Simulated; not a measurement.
Method: DFT PBE, scalar-relativistic, plane waves, PAW. Settings: cutoff 420 eV, Γ-centred meshes spaced at most about 0.3 Å⁻¹, and about 0.25 Å⁻¹ or finer for metals (2π included), Gaussian smearing. No spin polarisation.

Each guess is relaxed in cell and atoms at zero pressure, on a coarse mesh first where it starts far from rest and then on a converged one. The steps can't lower the symmetry of the start, but it can rise. Energies are static (0 K, no zero-point motion).

Two unrelaxed guesses for As₂Se:

A.

```cif
data_structure
_symmetry_space_group_name_H-M 'F-43m'
_symmetry_Int_Tables_number 216
_cell_length_a 6.5523
_cell_length_b 6.5523
_cell_length_c 6.5523
_cell_angle_alpha 90.000
_cell_angle_beta 90.000
_cell_angle_gamma 90.000
_cell_volume 281.30
loop_
_atom_site_label
_atom_site_type_symbol
_atom_site_symmetry_multiplicity
_atom_site_Wyckoff_symbol
_atom_site_fract_x
_atom_site_fract_y
_atom_site_fract_z
_atom_site_occupancy
As1 As 4 d 0.25000 0.25000 0.75000 1
As2 As 4 b 0.50000 0.00000 0.00000 1
Se1 Se 4 a 0.00000 0.00000 0.00000 1
```

B.

```cif
data_structure
_symmetry_space_group_name_H-M 'Fd-3m:1'
_symmetry_Int_Tables_number 227
_cell_length_a 8.3587
_cell_length_b 8.3587
_cell_length_c 8.3587
_cell_angle_alpha 90.000
_cell_angle_beta 90.000
_cell_angle_gamma 90.000
_cell_volume 584.01
loop_
_atom_site_label
_atom_site_type_symbol
_atom_site_symmetry_multiplicity
_atom_site_Wyckoff_symbol
_atom_site_fract_x
_atom_site_fract_y
_atom_site_fract_z
_atom_site_occupancy
As1 As 16 d 0.12500 0.62500 0.12500 1
Se1 Se 8 a 0.50000 0.00000 0.50000 1
```

Task: Which guess leads to the lower structure, and by how much?

Result: A ends lower, by 191 meV/atom. A: F-43m at 23.4 Å³/atom → F-43m at 23.1 Å³/atom; B: Fd-3m at 24.3 Å³/atom → Fd-3m at 20.4 Å³/atom. Counting Se atoms around As (those within 1.25 times the shortest such distance or 1.15 times the sum of covalent radii, 1.27 where that leaves under three; the shortest distance is added where it exceeds 1.18 times the sum of covalent radii; a slash parts the counts of unlike sites), the end of A has As 4 from 2.8 Å/6 from 3.3 Å and the end of B has As 6 from 3.3 Å. End of A. Conventional cell: a = 6.520 Å. As on its first site has 4 Se at 2.82 Å and 4 As at 2.82 Å; As on its second site has 4 As at 2.82 Å and 6 Se at 3.26 Å; around Se lie 4 As at 2.82 Å and 6 As at 3.26 Å. End of B. Conventional cell: a = 7.876 Å. As is surrounded by 6 As at 2.78 Å and 6 Se at 3.27 Å; around Se lie 12 As at 3.27 Å and 4 Se at 3.41 Å.

Ends held by symmetry can be saddle points. Neither end is the lowest form computed: that has space group P-3m1 (No. 164) and lies 0.48 eV/atom below the better end. Even the lowest of the cells shown lies +0.43 eV/atom against the elements. Some types were kept out of the candidates beforehand, so the set may lack a known form.
